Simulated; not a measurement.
Li3IrSe3: competing structures

All numbers below come from DFT PBE, scalar-relativistic, plane waves, PAW. Settings: cutoff 420 eV, Γ-centred meshes spaced at most about 0.3 Å⁻¹, and about 0.25 Å⁻¹ or finer for metals (2π included), Gaussian smearing. Spin is collinear in cells that carry moments; the others ran without spin or lost their moments.

Energies over the elements count from the elements' standard structures at the same level, with no fitted energy shifts.

All energies are static (0 K, no zero-point motion). The comparison covers the computed candidates alone. Weakly bound directions are ill-defined at this level, which has no dispersion term (P4mm, Pmmm), and this can change margins and order among such cells. Spin–orbit coupling, which can matter for Ir, is left out. Kohn–Sham gaps at this level usually fall short of measured ones. The reference form of Se is held partly by dispersion forces, which this level lacks. The magnetic state reached may not be the lowest.

Invented guesses were relaxed alike, and ends that match in structure, energy and magnetic state were merged. ΔE counts from the first row. Coordination counts Se atoms around Ir and Li (those within 1.25 times the shortest such distance or 1.15 times the sum of covalent radii; a plus sign parts nearer from farther groups; a slash parts the counts of unlike sites).

```
#        reached from  type and space group  atoms  Å³/atom      coordination  ΔE (meV/atom)  gap on mesh (eV)           moments
1         random cell        P3m1 (No. 156)      7     18.6  Li 3+3/6, Ir 4+1              0              0.00              none
2         random cell       P-62m (No. 189)      7     19.6        Li 6, Ir 6             46              0.00              none
3         random cell         P4mm (No. 99)      7     23.5      Li 3/4, Ir 5             56              0.00              none
4  Mg3BN3 type (Pmmm)         Pmmm (No. 47)      7     20.1        Li 4, Ir 2             79              0.00              none
5         random cell       Pm-3m (No. 221)      7     20.3        Li 4, Ir 6            114              0.00  parallel, 0.5 μB
6         random cell         R3m (No. 160)      7     29.5        Li 3, Ir 3            125              0.14              none
```

The lowest: Space group P3m1 (No. 156), trigonal, a = 4.185 Å, c = 8.578 Å. Around Li on its first site lie 3 Se at 2.61 Å, 1 Li at 2.70 Å, 3 Ir at 2.84 Å, 3 Se at 3.10 Å and 1 Li at 3.34 Å; around Li on its second site lie 1 Li at 2.54 Å, 3 Se at 2.61 Å, 3 Se at 2.79 Å, 3 Ir at 3.03 Å and 1 Li at 3.34 Å; Li on its third site is surrounded by 1 Li at 2.54 Å, 1 Li at 2.70 Å and 6 Se at 2.87–2.97 Å; Ir is surrounded by 4 Se at 2.46–2.48 Å, 1 Se at 2.82 Å, 3 Li at 2.84 Å and 3 Li at 3.03 Å; Se on its first site is surrounded by 3 Li at 2.61 Å, 1 Ir at 2.82 Å, 3 Li at 2.87 Å and 4 Se at 3.28–3.39 Å; 2 more sites not described. Its energy over the elements is −0.63 eV/atom. Whether it is stable depends on the other phases of the system, which aren't compared here. An observed structure of this formula, if there is one, may be missing.

```
CELL_PARAMETERS angstrom
4.18516 0.00000 0.00000
-2.09258 3.62445 0.00000
0.00000 0.00000 8.57777
ATOMIC_POSITIONS crystal
Li 0.33333 0.66667 0.96785
Li 0.33333 0.66667 0.35670
Li 0.33333 0.66667 0.65287
Ir 0.00000 0.00000 0.14293
Se 0.00000 0.00000 0.47142
Se 0.66667 0.33333 0.19481
Se 0.00000 0.00000 0.85346
```

The second: Space group P-62m (No. 189), hexagonal, a = 6.798 Å, c = 3.435 Å. Around Li lie 1 Ir at 2.61 Å and 6 Se at 2.85–2.90 Å; Ir has 6 Se at 2.57 Å and 3 Li at 2.61 Å; Se has 2 Ir at 2.57 Å and 6 Li at 2.85–2.90 Å. Counting Se atoms around Ir and Li, the first has Li 3+3/6, Ir 4+1 and the second has Li 6, Ir 6. Cells relaxed within their symmetry can be saddle points. Some structure types and database cells were kept out of the candidates from the start, so a known form may be missing.
